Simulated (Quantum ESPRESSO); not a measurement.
The system is ZnHgO2.

```
Zn Hg O
1.0
     3.34847    0.00000    0.00000
     0.00000    3.34847    0.00000
     0.00000    0.00000    4.60199
Zn Hg O
1 1 2
Cartesian
  0.0000 0.0000 0.0000
  1.6742 1.6742 2.3010
  0.0000 0.0000 2.3010
  1.6742 1.6742 0.0000
```

The cell was built by a generator and needn't be a form met in nature.

| Item | Value |
| --- | --- |
| Program | Quantum ESPRESSO 7.5 |
| Task | phonons |
| Functional | PBE |
| Potentials or basis | unnamed-code NC SR PBE |
| Cutoff | 1238 eV |
| Density cutoff | 4952 eV |
| k mesh | 4 × 4 × 2, shifted |
| Occupations | fermi-dirac, width 0.05 eV |
| Spin | no spin polarisation |
| Target pressure | -3 GPa |
| Mixing beta | 0.5 |
| Most SCF iterations | 120 |
| SCF threshold | 8e-10 Ry |

The cell and the atoms were relaxed first at -3 GPa, to 13.26 Å³/atom (a = 3.272 Å, b = 3.272 Å, c = 4.955 Å, α = 90.00°, β = 90.00°, γ = 90.00°), and the response was taken there.

Problem. Where do the zone-centre optical modes lie?

Solution. A2u at 222i cm⁻¹ (IR); Eu at 175i cm⁻¹ (IR); Eu at 83 cm⁻¹ (IR); A2u at 128 cm⁻¹ (IR); A2u at 331 cm⁻¹ (IR); Eu at 369 cm⁻¹ (IR). Imaginary frequencies mark an instability of this cell.

Optical modes at Γ, degenerate ones joined:
| cm⁻¹ | components | symmetry | active in |
| --- | --- | --- | --- |
| 222i | 1 | A2u | IR |
| 175i | 2 | Eu | IR |
| 83 | 2 | Eu | IR |
| 128 | 1 | A2u | IR |
| 331 | 1 | A2u | IR |
| 369 | 2 | Eu | IR |

Caveat: the k mesh is coarse (spacing up to 0.68 Å⁻¹), so the values aren't converged; the mesh is thin for the phonons of a metal; some modes are imaginary.

Cost: the PBE phonon run behind this took 18 min of wall time on one thread of Intel Xeon at 2.5 GHz (Skylake/Cascade Lake). The host was shared, so the time is rough.
